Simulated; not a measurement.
The system is NaHg.

```
Na Hg
1.0
     3.94287    0.00000    0.00000
     0.00000    3.94287    0.00000
     0.00000    0.00000    3.61264
Na Hg
1 1
Direct
  0.00000 0.00000 0.00000
  0.50000 0.50000 0.00000
```

The cell was built by a generator and needn't be a form met in nature.

```yaml
Program: an electronic-structure code
Task: relaxation of cell and atoms
Functional: PBE
Dispersion: D4
Potentials_or_basis: built-in PAW
Cutoff: "420 eV (not typed: the program's choice for these potentials)"
k_mesh: 7 × 7 × 7
Occupations: fermi-dirac, width 0.05 eV
Spin: no spin polarisation
```

At the start: volume 28.08 Å³/atom.

Task: Where does the relaxation end?

Result: It ends after 9 steps and the volume is 28.36 Å³/atom (+1.0 %); space group P4/mmm (No. 123, to 0.05 Å).

Step by step:
```
step  energy change (eV)  largest force (eV/Å)  volume (Å³)
   1              0.0000                0.0000        56.16
   2             -0.2057                0.0000        58.60
   3             -0.2875                0.0000        58.60
   4             -0.3194                0.0000        57.59
   5             -0.3253                0.0000        56.61
   6             -0.3253                0.0000        56.51
   7             -0.3279                0.0000        56.51
   8             -0.3280                0.0000        56.72
   9             -0.3281                0.0000        56.72
```

Final structure:
```
CELL_PARAMETERS angstrom
4.37062 0.00000 0.00000
0.00000 4.37062 0.00000
0.00000 0.00000 2.96933
ATOMIC_POSITIONS crystal
Na 0.00000 0.00000 0.00000
Hg 0.50000 0.50000 0.00000
```

Caveat: the plane-wave basis is chosen anew once the cell has moved, so the energies of steps on either side of that aren't comparable; pairwise dispersion overbinds metals, which lowers pressure and volume.

The PBE+D4 cell relaxation behind this (2 atoms in its input) took 11 s of wall time on 2 threads of Arm Neoverse V2, with a peak memory of 0.34 GiB. Launch command: `dft run input.yaml --threads 2 --pin off --max-ram 5632MiB --backend cpu --events-out ev --progress --plain --runs-dir out`. The host was shared, so the time is rough. The program was a development build.
